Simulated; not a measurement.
Structure search for Hf₃TiO₃

These are results of DFT PBE, scalar-relativistic, plane waves, PAW, not measurements. All cells share a 420 eV cutoff and Γ-centred k meshes spaced at most about 0.3 Å⁻¹ (about 0.25 or finer for metals, 2π included). No spin polarisation.

Energies over the elements count from the elements' standard structures at the same level (O₂ as a molecule), with no fitted energy shifts.

All energies are static (0 K, no zero-point motion). Only the structures computed here compete, so a lower one can exist. Spin–orbit coupling, which can matter for Hf, is left out. A magnetic state wasn't ruled out in cells without spin, among them P4mm, P3m1, Pm-3m, P4/mmm.

Invented guesses were relaxed alike, and ends that match in structure were merged. ΔE counts from the first row. Coordination counts O atoms around Hf and Ti (those within 1.25 times the shortest such distance or 1.15 times the sum of covalent radii, 1.27 where that leaves under three; a slash parts the counts of unlike sites). The ends were matched against large subsets of the Crystallography Open Database and the Materials Project, so a missing match doesn't prove that a structure is unreported.

```tsv
#	reached from	type and space group	atoms	Å³/atom	coordination	ΔE (meV/atom)	gap on mesh (eV)	in databases
1	random cell	P4mm (No. 99)	7	13.5	Hf 3/4, Ti 5	0	0.00	no match
2	a cell proposed by chemical analogy	P3m1 (No. 156)	7	13.0	Hf 3/6, Ti 3	65	0.03	no match
3	random cell	Pm-3m (No. 221)	7	12.9	Hf 4, Ti 6	85	0.00	no match
4	a cell proposed by chemical analogy	P4/mmm (No. 123)	7	12.9	Hf 4/6, Ti 4	127	0.00	no match
```

The lowest: Space group P4mm (No. 99), tetragonal, a = 4.273 Å, c = 5.166 Å. Hf on a site of symmetry 2mm has 3 O at 2.23 Å, 1 O at 2.94 Å, 6 Hf at 3.02–3.17 Å, 2 Ti at 3.20 Å and 2 Ti at 3.50 Å; around Hf on a site of symmetry 4mm lie 4 O at 2.22 Å, 4 Ti at 3.02 Å and 4 Hf at 3.17 Å; Ti is surrounded by 5 O at 2.12–2.21 Å, 4 Hf at 3.02 Å, 1 O at 3.04 Å, 4 Hf at 3.20 Å and 4 Hf at 3.50 Å; around O on a site of symmetry 4mm lie 1 Ti at 2.12 Å and 4 Hf at 2.23 Å; O on a site of symmetry 2mm has 2 Ti at 2.21 Å and 3 Hf at 2.22–2.23 Å. Its energy over the elements is −2.03 eV/atom. It lies below the elements, which doesn't yet make it stable against other compounds or structures. An observed structure of this formula, if there is one, may be missing.

```cif
data_structure
_symmetry_space_group_name_H-M 'P4mm'
_symmetry_Int_Tables_number 99
_cell_length_a 4.2726
_cell_length_b 4.2726
_cell_length_c 5.1657
_cell_angle_alpha 90.000
_cell_angle_beta 90.000
_cell_angle_gamma 90.000
_cell_volume 94.30
loop_
_atom_site_label
_atom_site_type_symbol
_atom_site_symmetry_multiplicity
_atom_site_Wyckoff_symbol
_atom_site_fract_x
_atom_site_fract_y
_atom_site_fract_z
_atom_site_occupancy
Hf1 Hf 2 c 0.50000 0.00000 0.40541 1
Hf2 Hf 1 b 0.50000 0.50000 0.95202 1
Ti1 Ti 1 a 0.00000 0.00000 0.94327 1
O1 O 1 a 0.00000 0.00000 0.53227 1
O2 O 2 c 0.50000 0.00000 0.83649 1
```

The second: Space group P3m1 (No. 156), trigonal, a = 3.106 Å, c = 10.877 Å. Hf on its first site has 6 O at 2.29–2.32 Å and 6 Hf at 3.11 Å; Hf on its second site has 3 O at 2.33 Å, 3 Ti at 2.91 Å and 6 Hf at 3.11 Å; around Ti lie 3 O at 2.21 Å, 3 Hf at 2.91 Å, 6 Ti at 3.11 Å and 3 Hf at 3.25 Å; O on its first site is surrounded by 6 Hf at 2.29–2.33 Å; 3 more sites not described. Counting O atoms around Hf and Ti, the first has Hf 3/4, Ti 5 and the second has Hf 3/6, Ti 3. Cells relaxed within their symmetry can be saddle points. Some candidate types were left out of the draw beforehand, so a known form may be missing.
